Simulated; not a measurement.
All numbers below come from DFT PBE, scalar-relativistic, plane waves, PAW. Settings: cutoff 420 eV, Γ-centred meshes spaced at most about 0.3 Å⁻¹, and about 0.25 Å⁻¹ or finer for metals (2π included), Gaussian smearing. Spin is collinear.

These are static total energies at zero pressure.

Two forms of HfNiO4 were relaxed alike.

A. (parallel moments up to 0.3 μB)

```xyz
6
Lattice="0.0000 3.0779 3.0779 3.0779 0.0000 3.0779 3.0779 3.0779 0.0000" Properties=species:S:1:pos:R:3 pbc="T T T"
Hf    0.0000    0.0000    0.0000
Ni    1.5390    1.5390    1.5390
O     2.3025    3.8534    2.3025
O     2.3025    2.3025    3.8534
O     3.8534    3.8534    3.8534
O     3.8534    2.3025    2.3025
```

B. (parallel moments up to 1.2 μB)

```xyz
6
Lattice="3.5530 0.0000 0.0000 -1.7765 3.0770 0.0000 0.0000 0.0000 5.4018" Properties=species:S:1:pos:R:3 pbc="T T T"
Hf    0.0000    0.0000    2.7009
Ni    0.0000    0.0000    0.0000
O     0.0000    2.0513    1.4284
O     1.7765    1.0257    1.4284
O     1.7765    1.0257    3.9733
O     0.0000    2.0513    3.9733
```

Question: Which would you expect to be lower, and how large is the difference?

Answer: B is lower, by 0.70 eV/atom. A has space group F-43m (No. 216), 9.7 Å³/atom and no gap on its mesh; B has space group P6/mmm (No. 191), 9.8 Å³/atom and no gap. Counting O atoms around Hf and Ni (those within 1.25 times the shortest such distance or 1.15 times the sum of covalent radii, 1.27 where that leaves under three; the shortest distance is added where it exceeds 1.18 times the sum of covalent radii), A has Hf 12, Ni 12 from 2.6 Å and B has Hf 12, Ni 12 from 2.5 Å. In A, Hf has 12 O at 2.55 Å and 4 Ni at 2.67 Å; Ni has 12 O at 2.55 Å and 4 Hf at 2.67 Å; around O lie 6 O at 2.16–2.19 Å, 3 Hf at 2.55 Å and 3 Ni at 2.55 Å. In B, Hf is surrounded by 12 O at 2.41 Å and 2 Ni at 2.70 Å; around Ni lie 12 O at 2.50 Å and 2 Hf at 2.70 Å; O has 3 O at 2.05 Å, 3 Hf at 2.41 Å and 3 Ni at 2.50 Å. Both come from invented guesses. The lowest form computed isn't among them: it has Hf and Ni ordered on cadmium iodide sites, space group P-3m1 (No. 164), 14.7 Å³/atom and lies 1.40 eV/atom below the best shown.

These runs have no spin–orbit coupling, which can matter for Hf. In such compounds of Ni a zero gap at this level may well be an artefact, since no Hubbard U is applied. The magnetic state reached may not be the lowest. Cells relaxed within their symmetry can be saddle points. Some types were kept out of the candidates beforehand, so the set may lack a known form.
